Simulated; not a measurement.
Cs: one input, then a changed one

The structure comes from a relaxation in the same program, started in the diamond type. Whether it is a known phase or the ground state wasn't checked. The listed cell was then made from it by scaling, straining or moving an atom.

First run: DFT, PBE, PAW with the program's default frozen-core files, scalar-relativistic.

Command: `dft run input.yaml --threads 1 --pin off --max-ram 2048MiB --backend cpu --events-out ev --progress --plain --runs-dir out` The run took 20 s on 1 thread of Intel(R) Xeon(R) Platinum 8259CL CPU @ 2.50GHz (Skylake/Cascade Lake), with other jobs on the host, peak memory 0.93 GiB.

```yaml
crystal:
  lattice:
    - [0.0, 5.7717042268, 5.7717042268]
    - [5.7717042268, 0.0, 5.7717042268]
    - [5.7717042268, 5.7717042268, 0.0]
  atoms:
    - { symbol: Cs, position: [0.0, 0.0, 0.0] }
    - { symbol: Cs, position: [0.25, 0.25, 0.25] }
kpoints:
  mp_grid: { grid: [11, 11, 11] }
scf:
  occupations: { method: fermi_dirac, width: 0.05 }
hamiltonian:
  xc: pbe
  pseudopotentials: { kind: paw }
output:
  forces: true
  stress: true
  eigenvalues: true
  efg: { contact_densities: true }
```

Result: converged; pressure -0.01 GPa; a gap of under 0.03 eV on the k mesh; 8 SCF iterations.

Spin–orbit coupling is left out, though it moves levels of the heavy atoms by tenths of an eV or more.

The input is then changed:

```diff
@@ -12,5 +12,5 @@
   occupations: { method: fermi_dirac, width: 0.05 }
 hamiltonian:
-  xc: pbe
+  xc: rpbe
   pseudopotentials: { kind: paw }
 output:
@@ -19,3 +19,4 @@
   eigenvalues: true
   efg: { contact_densities: true }
+accuracy: low
```

Task: Predict the outcome of the changed run.

Result: It converged; pressure 0.08 GPa; a gap of under 0.03 eV on the k mesh; 9 SCF iterations.
